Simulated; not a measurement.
**Computed properties of Bi (puckered monolayer)**

All numbers come from an electronic-structure code. Note: simulated data, non-magnetic, for a generated structure that need not be the stable one.

Structure: Bi as a puckered monolayer, at its r2SCAN minimum. In-plane lattice: a = 5.118 Å, b = 4.520 Å, γ = 90.0°; thickness between the outer nuclei 2.95 Å. Bi has 3 Bi at 2.99–3.06 Å.

```
CELL_PARAMETERS angstrom
5.11825 0.00000 0.00000
0.00000 4.51970 0.00000
0.00000 0.00000 29.35979
ATOMIC_POSITIONS crystal
Bi 0.04808 0.00000 0.37387
Bi 0.45192 0.50000 0.37387
Bi 0.54808 0.50000 0.27328
Bi 0.95192 0.00000 0.27328
```
Two periodic directions, a and b.

Relaxed lattice by functional, symmetry kept:

| functional | k mesh | a (Å) | b (Å) | thickness (Å) |
| --- | --- | --- | --- | --- |
| PBE | 4×6×1 | 4.926 | 4.631 | 2.98 |
| r2SCAN | 6×6×1 | 5.118 | 4.520 | 2.95 |
| PBEsol | 6×6×1 | 4.873 | 4.533 | 2.95 |

On this one geometry the levels give:
```csv
level,k mesh,gap (eV),kind,edges,least direct gap (eV)
LDA,6×6×1,0.28,direct,Γ–X (0.80),0.28
PBE,6×6×1,0.24,direct,Γ–X (0.80),0.24
PBE+SOC,6×6×1,0.17,direct,Y–Γ (0.67),0.17
r2SCAN,6×6×1,0.09,direct,Γ–X (0.80),0.09
HSE06,4×4×1,0.08,direct,Γ–X (0.80),0.08
PBE0,4×4×1,0.18,direct,Γ–X (0.80),0.18
```
PBE, PBE+SOC: smearing of 0.02 eV; the others have fixed occupations.
Wave cutoffs: 420 eV, 500 eV (r2SCAN).
Points off the special ones are mesh points or PBE's searched band edges, reused at the other levels.

With HSE06 the gap is 0.08 eV and direct, at Γ–X (0.80 of the way from Γ). Spin-orbit coupling changes the PBE gap by -0.07 eV, to 0.17 eV. With so small a gap spin-orbit coupling can invert the bands, which the size of the gap doesn't show: the edges may have crossed and parted again.

Spin-orbit coupling changes the least gap by -0.07 eV, while at Y the distance between the top filled and the lowest empty level goes from 2.14 to 1.75 eV: it reshapes the band edges, and can invert them, so it can't be left out. All these functionals give a gap of the same kind, direct.

Only the levels marked +SOC include spin-orbit coupling.

Gaps or overlaps of about a tenth of an eV are at the limit of these meshes: between the points read a gap can be smaller or closed.

The meshes of the hybrids are coarse, so their gaps aren't converged to the digits shown.
